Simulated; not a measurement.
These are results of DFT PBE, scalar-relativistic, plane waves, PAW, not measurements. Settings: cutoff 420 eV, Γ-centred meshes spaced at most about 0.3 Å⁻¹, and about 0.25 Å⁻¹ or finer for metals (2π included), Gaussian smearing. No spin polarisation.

These are static total energies at zero pressure.

Problem. Which of these relaxed structures of BaBCl₃ is the lowest in energy?
1.

```xyz
5
Lattice="4.1380 0.0000 0.0000 0.0000 4.1380 0.0000 0.0000 0.0000 11.8227" Properties=species:S:1:pos:R:3 pbc="T T T"
Ba    0.0000    0.0000    0.0000
B     0.0000    0.0000    5.9114
Cl    0.0000    2.0690    1.9659
Cl    2.0690    0.0000    9.8568
Cl    2.0690    2.0690    5.9114
```

2.

```xyz
5
Lattice="6.2712 0.0000 0.0000 -3.1356 5.4310 0.0000 0.0000 0.0000 6.3520" Properties=species:S:1:pos:R:3 pbc="T T T"
Ba    0.0000    0.0000    3.1760
B     0.0000    0.0000    0.0000
Cl    3.1356    0.0000    3.1760
Cl   -1.5678    2.7155    3.1760
Cl    1.5678    2.7155    3.1760
```

3.

```xyz
5
Lattice="5.9631 0.0000 0.0000 0.0000 5.9631 0.0000 0.0000 0.0000 5.9631" Properties=species:S:1:pos:R:3 pbc="T T T"
Ba    0.0000    0.0000    0.0000
B     2.9815    2.9815    2.9815
Cl    2.9815    0.0000    0.0000
Cl    0.0000    2.9815    0.0000
Cl    0.0000    0.0000    2.9815
```

Solution. 1. The next of these, cell 3, lies 79 meV/atom higher. Forms: cell 1 P-4m2; cell 3 cubic perovskite type, Pm-3m; cell 2 P6/mmm. All come from invented guesses. The lowest form computed isn't among them: it has the cubic perovskite type, space group Pm-3m (No. 221), 23.5 Å³/atom and lies 0.40 eV/atom below the best shown.

Weakly bound directions are ill-defined at this level, which has no dispersion term (P-4m2), and this can change margins and order among such cells. A magnetic state wasn't ruled out in cells without spin, among them P6/mmm. Cells relaxed within their symmetry can be saddle points. Some types were kept out of the candidates beforehand, so the set may lack a known form.
